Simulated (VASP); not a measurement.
The system is TaO2.

```
Ta O
1.0
     1.52804    0.88222    4.61985
    -1.52804    0.88222    4.61985
     0.00000   -1.76443    4.61985
Ta O
1 2
Direct
  0.00000 0.00000 0.00000
  0.25200 0.25200 0.25200
  0.74800 0.74800 0.74800
```

The cell was built by a generator and needn't be a form met in nature.

Base run:

- Program: VASP 6.6.1
- Functional: LDA
- Potentials or basis: VASP PAW LDA potentials, release 64 (Ta_pv, O)
- Cutoff: 520 eV
- k mesh: 7 × 7 × 7
- Occupations: gaussian, width 0.05 eV
- Spin: collinear spin, zero start
- Starting moments: [0.0, 0.0, 0.0] μB
- Hubbard terms: Ta d U = 2 eV

Its results: band gap on the k mesh none (metal or under the smearing width); pressure -9.3 GPa; net moment 0.00 μB per cell; largest force 0.851 eV/Å.

Task: The run is repeated on the same cell with these changes: hubbard terms from Ta d U = 2 eV to Ta d U = 8 eV; further incar settings from ALGO = Normal; EDIFF = 1e-06; NBANDS = 22 to ALGO = Normal; EDIFF = 1e-07; NBANDS = 22. What comes out?

Result: Band gap on the k mesh none (metal or under the smearing width); pressure 1.8 GPa; net moment 0.00 μB per cell; largest force 0.219 eV/Å.

Time and hardware: of two timed runs behind this (LDA+U single point; inputs of 3 atoms), the shorter needed 76 s of wall time and the longer 92 s, on one MPI rank of Intel Xeon Platinum 8488C (Sapphire Rapids). Launch command: `mpirun -np 1 vasp_std > vasp.out`. The hosts were shared, so the times are rough.
